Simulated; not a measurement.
Elements on the sites of an ideal rock salt lattice, at a guessed lattice constant:

```
N Sc Hf
1.0
    -4.66397    4.66397    0.00000
    -4.66397    0.00000    4.66397
     0.00000    4.66397    4.66397
N Sc Hf
8 1 7
Direct
  0.75000 0.75000 0.75000
  0.25000 0.75000 0.75000
  0.75000 0.25000 0.75000
  0.75000 0.75000 0.25000
  0.25000 0.25000 0.75000
  0.25000 0.75000 0.25000
  0.75000 0.25000 0.25000
  0.25000 0.25000 0.25000
  0.50000 0.00000 0.00000
  0.00000 0.00000 0.00000
  0.00000 0.50000 0.00000
  0.00000 0.00000 0.50000
  0.50000 0.50000 0.00000
  0.50000 0.00000 0.50000
  0.00000 0.50000 0.50000
  0.50000 0.50000 0.50000
```

Cell and atoms were relaxed without symmetry on coarser meshes and computed once more. Method: DFT PBE, scalar-relativistic, plane waves, PAW.

Cutoff 420 eV; k points 6×6×6 on the computed 16-atom cell (Γ-centred); Gaussian smearing, width 0.10 eV; no spin polarisation.

The relaxation ran on 3×3×3 k points with a smearing of 0.1 eV, from sites shaken by 0.02 Å.

**Question.** What does the relaxation give?

**Answer.** A volume of 11.71 Å³/atom and no gap on the mesh. It lies 1.72 eV/atom below the elements' standard states (static lattices, no corrections for gases). The atoms leave their sites by 0.00 Å (root mean square) and 0.00 Å at most, and the cell stretches by up to 0.0 % at fixed volume.

```
N Sc Hf
1.0
    -4.54110    4.54195   -0.00002
    -4.54109   -0.00001    4.54103
     0.00002    4.54194    4.54103
N Sc Hf
8 1 7
Direct
  0.74870 0.75156 0.74990
  0.24854 0.75170 0.75004
  0.74870 0.25189 0.74988
  0.74871 0.75155 0.25022
  0.24837 0.25189 0.74987
  0.24837 0.75156 0.25022
  0.74854 0.25171 0.25005
  0.24837 0.25189 0.25023
  0.49854 0.00171 0.00005
  0.99853 0.00173 0.00005
  0.99854 0.50172 0.00005
  0.99854 0.00172 0.50005
  0.49854 0.50172 0.00004
  0.49854 0.00172 0.50005
  0.99854 0.50171 0.50005
  0.49853 0.50172 0.50005
```

Spin-orbit coupling is left out, which matters for the bands of heavy elements. Spin polarisation was left out, and a magnetic state may lie lower.

Cost: 2 runs of about 5.2 core-minutes in all (earlier runs that led there not counted), on Intel Xeon 6975P-C (Granite Rapids) (shared hosts).